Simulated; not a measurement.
This run works on a generated trial structure, not on a known crystal.

Input and command of a plane-wave DFT calculation:

```yaml
crystal:
  lattice:
    - [-3.00459544, 3.00459544, 2.65197373]
    - [3.00459544, -3.00459544, 2.65197373]
    - [3.00459544, 3.00459544, -2.65197373]
  atoms:
    - { symbol: Co, position: [0.0, 0.0, 0.0], spin: 3.0 }
    - { symbol: Sb, position: [0.25, 0.75, 0.5] }
    - { symbol: Sb, position: [0.75, 0.25, 0.5] }
    - { symbol: O, position: [0.7428534, 0.5, 0.2428534] }
    - { symbol: O, position: [0.5, 0.7428534, 0.2428534] }
    - { symbol: O, position: [0.5, 0.2571466, 0.7571466] }
    - { symbol: O, position: [0.2571466, 0.5, 0.7571466] }
basis:
  ecutwfc: 420
kpoints:
  mp_grid: { grid: [3, 3, 3] }
hamiltonian:
  xc: pbe
scf:
  occupations: { method: gaussian, width: 0.15 }
  lower_state_search: "off"
output:
  forces: true
  stress: true
  eigenvalues: true
  populations: true
magnetization:
  spin_polarized: true
relax:
  adjacent_minimum: "off"
  f_tol: 0.08
  max_steps: 16
  cell: { stress_tol: 0.8 }
```

```bash
dft run input.yaml --threads 1 --pin off --max-ram 2560MiB --backend cpu --events-out ev --progress --plain --runs-dir out
```

Processor: Arm Neoverse V1, 1 thread, on a host shared with other jobs.

Q: Estimate time, memory and problem size.

A: About 71 s, peak memory 0.45 GiB. It solves 45 bands at 6 k points (after reduction by symmetry) with about 2991 plane waves (on the last cell), in 133 SCF iterations over 12 ionic steps.
